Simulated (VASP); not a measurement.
## SrTe: single point with HSE06

The system is SrTe.

```
CELL_PARAMETERS angstrom
4.07656 0.03226 0.03226
0.03226 4.07656 0.03226
0.03226 0.03226 4.07656
ATOMIC_POSITIONS crystal
Sr 0.00000 0.00000 0.00000
Te 0.50000 0.50000 0.50000
```

The cell was built by a generator and needn't be a form met in nature.

The cell isn't the ideal one: epitaxial_111 strain -0.9%.

| Item | Value |
| --- | --- |
| Program | VASP 6.6.1 |
| Task | single point |
| Functional | HSE06 |
| Potentials or basis | VASP PAW PBE potentials, release 64 (Sr_sv, Te) |
| Cutoff | 520 eV |
| k mesh | 4 × 4 × 4 |
| Occupations | gaussian, width 0.01 eV |
| Spin | no spin polarisation |

```yaml
Pressure: 0.0 GPa
Band_gap_on_the_k_mesh: 1.09 eV, direct
```

Levels at points of the mesh, in eV from the valence-band top:
| k point | band 4 | band 5 | band 6 | band 7 | band 8 | band 9 | band 10 | band 11 | band 12 | band 13 |
| --- | --- | --- | --- | --- | --- | --- | --- | --- | --- | --- |
| (0.00, 0.00, 0.00) | -19.33 | -12.09 | -0.84 | -0.84 | -0.77 | 1.59 | 1.59 | 2.40 | 5.58 | 5.58 |
| (0.50, 0.00, 0.00) | -19.31 | -11.31 | -4.69 | -1.09 | -0.95 | 2.69 | 4.85 | 5.64 | 5.98 | 6.25 |
| (0.50, 0.50, 0.00) | -19.29 | -11.10 | -3.34 | -3.27 | 0.00 | 1.09 | 3.61 | 3.90 | 3.93 | 7.24 |
| (0.50, 0.50, 0.50) | -19.45 | -10.53 | -3.60 | -3.58 | -3.58 | 3.86 | 4.09 | 4.09 | 7.42 | 7.42 |

Wall time 11 min on 1 thread of AMD EPYC 7R43 64-Core Processor (Zen 3) (shared host), peak memory 0.25 GiB.

Caveat: the PAW data sets were made with another functional, which shifts forces and pressure a little; spin-orbit coupling is left out, which moves the levels of the heavy elements. A k mesh can miss the band edges.
